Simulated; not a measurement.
# LaZrN₂: rattling a relaxed structure

It was reached by relaxing an invented guess, and it needn't be the stable form of this composition.

Level of theory: DFT PBE, scalar-relativistic, plane waves, PAW. Settings: cutoff 420 eV, Γ-centred mesh 12×12×14 on the computed 4-atom cell, Gaussian smearing of 0.10 eV; no spin polarisation.

The cell below (4 atoms, space group P4/mmm (No. 123)) is relaxed within its symmetry.

```
La Zr N
1.0
     4.31483    0.00000    0.00000
     0.00000    4.31483    0.00000
     0.00000    0.00000    3.50485
La Zr N
1 1 2
Direct
  0.50000 0.50000 0.50000
  0.00000 0.00000 0.00000
  0.50000 0.00000 0.00000
  0.00000 0.50000 0.00000
```

For the test a repeat of it with 8 atoms (edges 3.50, 4.31, 8.63 Å) was strained at random (σ = 1.5 % a component), the atoms were moved at random (σ = 0.05 Å), and all was relaxed again on a coarse 6×6×4 mesh (in the run’s order of axes) with 0.20 eV smearing, with no symmetry imposed.

Question: What happens?

Answer: It doesn't return. The energy falls by 53 meV/atom on that mesh, the volume changes by 3.5 %, and the end has space group P4mm (No. 99) at a loose tolerance. Relaxed again on a 12×12×12 mesh with 0.10 eV smearing, the new structure lies 53 meV/atom below the first (mesh in the axes of the run's cell; the cell below is made exact in the group named). Space group P4mm (No. 99), tetragonal, a = 4.272 Å, c = 3.698 Å. La is surrounded by 4 N at 2.51 Å, 4 N at 3.20 Å, 4 Zr at 3.43 Å and 4 Zr at 3.67 Å; Zr has 4 N at 2.16 Å, 4 La at 3.43 Å and 4 La at 3.67 Å; N has 2 Zr at 2.16 Å and 2 La at 2.51 Å.

```cif
data_structure
_symmetry_space_group_name_H-M 'P4mm'
_symmetry_Int_Tables_number 99
_cell_length_a 4.2717
_cell_length_b 4.2717
_cell_length_c 3.6980
_cell_angle_alpha 90.000
_cell_angle_beta 90.000
_cell_angle_gamma 90.000
_cell_volume 67.48
loop_
_atom_site_label
_atom_site_type_symbol
_atom_site_symmetry_multiplicity
_atom_site_Wyckoff_symbol
_atom_site_fract_x
_atom_site_fract_y
_atom_site_fract_z
_atom_site_occupancy
La1 La 1 a 0.00000 0.00000 0.41318 1
Zr1 Zr 1 b 0.50000 0.50000 0.97472 1
N1 N 2 c 0.00000 0.50000 0.05661 1
```

Wall times, where recorded: PBE single point (8 atoms), 21 s; PBE cell relaxation (3 runs, 4 to 8 atoms), 90 s to 7.7 min each. They ran on one thread of Intel Xeon at 2.7 GHz. Launch command: `dft run input.yaml --threads 1 --pin off --max-ram 2560MiB --backend cpu --events-out ev --progress --plain --runs-dir out`. The times give a sense of scale, and aren't a controlled comparison. The hosts were shared, and the program was a development build.
